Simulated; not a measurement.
## O started in the widest void in cubic perovskite SrZrO3, 41 atoms, charge 0

All numbers come from an electronic-structure code (PAW, plane waves, no spin–orbit coupling) at the single k point (¼, ¼, ¼) without its symmetry partners. The atoms were relaxed with PBEsol in a fixed cell; other functionals are single points on those atoms unless said otherwise. The valence top and gap of the host come from its small cell on a dense mesh, with the band extrema sought between the mesh points, lined up by the mean potential, PBEsol gap 3.31 eV, HSE06 gap 4.90 eV, r²SCAN gap 3.94 eV.

Relaxed structure:

```
Sr Zr O
1.0
     8.26000    0.00000    0.00000
     0.00000    8.26000    0.00000
     0.00000    0.00000    8.26000
Sr Zr O
8 8 25
Cartesian
  8.1043 8.0969 8.2584
  0.1616 0.0883 4.1341
  8.1297 4.0347 0.0026
  0.0193 4.2399 4.1245
  4.0074 8.0775 8.2577
  4.0954 0.3142 4.1326
  3.9425 4.0307 8.2591
  4.0645 4.0972 4.1235
  2.0107 2.0543 2.0354
  2.0103 2.0576 6.2235
  2.0257 6.1951 2.0410
  2.0227 6.1961 6.2204
  6.1603 2.0505 2.0593
  6.1619 2.0529 6.1979
  6.1198 6.1709 2.0221
  6.1193 6.1723 6.2303
  2.4092 1.7953 0.0007
  1.7207 2.3293 4.1315
  1.8838 6.6408 0.0016
  2.1414 5.7978 4.1318
  5.9545 2.4466 8.2593
  6.4027 1.6996 4.1300
  6.4448 5.9342 8.2574
  6.6598 6.4905 4.1258
  8.2206 1.7985 1.7591
  8.2210 1.7794 6.4981
  8.2499 6.4508 2.1142
  8.2505 6.4785 6.1450
  4.0930 2.2992 2.3801
  4.0925 2.3186 5.8819
  4.0732 5.9086 1.6544
  4.0724 5.9022 6.5943
  2.2668 0.0053 2.4329
  2.2834 0.0066 5.8352
  1.7854 4.1116 1.7142
  1.7689 4.1133 6.5516
  5.8734 8.2412 1.7680
  5.8571 8.2435 6.4879
  6.3960 4.1322 2.4042
  6.4172 4.1332 5.8604
  5.2049 6.3531 4.1350
```

Chemical potentials μ are those of reference phases of the elements at zero temperature by the same functional (the usual solids, diamond for C, grey Sn, and the molecules H2, N2, O2, F2, Cl2, Br2 and S8).

```tsv
functional	E(defect) − E(host) − Σ nμ + q·E_VBM (eV)	monopole (eV)	alignment (eV)	formation energy at E_F = VBM (eV)	moment (μB)	wall time, shared host
PBEsol	-1.46	0.00	0.00	-1.46	0 (no spin)	52 s on 7 threads of Neoverse-V2 (relaxation)
HSE06	-0.80	0.00	0.00	-0.80	0 (no spin)	81 s on 7 threads of Neoverse-V2
r²SCAN	-1.18	0.00	0.00	-1.18	0 (no spin)	16 s on 7 threads of Neoverse-V2
```

HSE06 one-electron levels near the gap (the ten most localised at most), from the host's valence top:

```tsv
level (eV)	spin	filling	atoms sharing it	element of the atom with most weight
-0.23	both	2.00	8.0	O
```

r²SCAN one-electron levels near the gap (the ten most localised at most), from the host's valence top:

| level (eV) | spin | filling | atoms sharing it | element of the atom with most weight |
| --- | --- | --- | --- | --- |
| -0.17 | both | 2.00 | 7.8 | O |

All elements are taken at their own reference at once; growth conditions shift these energies, within the limits that competing phases set.

The ideal cubic host may itself distort, and that gain is in these energies.

One k point and a cell of this size can leave errors of several tenths of an eV in such numbers.
